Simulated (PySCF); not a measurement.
F2BH, in a box:

```xyz
4
Lattice="12.0000 0.0000 0.0000 0.0000 11.0000 0.0000 0.0000 0.0000 11.0000" Properties=species:S:1:pos:R:3 pbc="T T T"
F     7.1140    6.1841    4.9839
B     6.0228    5.7067    5.3654
F     4.8512    6.2984    4.9625
H     5.9118    4.7866    6.1573
```

The cell isn't the ideal one: atoms moved at random, drawn with an rms of 0.05 Å.

Base run:

| Item | Value |
| --- | --- |
| Program | PySCF 2.14.0 |
| Functional | LC-wPBE |
| Dispersion | D3(BJ) |
| Potentials or basis | cc-pvdz (all-electron) |
| k mesh | 1 × 1 × 1 |
| Occupations | fixed |
| Spin | no spin polarisation |

Its results: gap between the frontier levels 15.90 eV.

After a change of settings the same cell gave: gap between the frontier levels 10.45 eV. Which change was it?
A. functional from LC-wPBE to HLE16; dispersion from D3(BJ) to none
B. functional from LC-wPBE to SOGGA11; dispersion from D3(BJ) to none
C. functional from LC-wPBE to PBE0; dispersion from D3(BJ) to D3

C.

Caveats: this is a molecule in a periodic box at the Γ point, so its band gap is the HOMO-LUMO gap; the basis of atomic orbitals isn't converged, which shifts pressures, moduli and gaps.

Runs at the PBE level aren't shown here.

Time and hardware: 4 timed runs behind this (inputs of 4 atoms) took 11 to 96 s of wall time each, on 2 threads of Intel Xeon at 2.5 GHz (Skylake/Cascade Lake). The hosts were shared with other jobs.
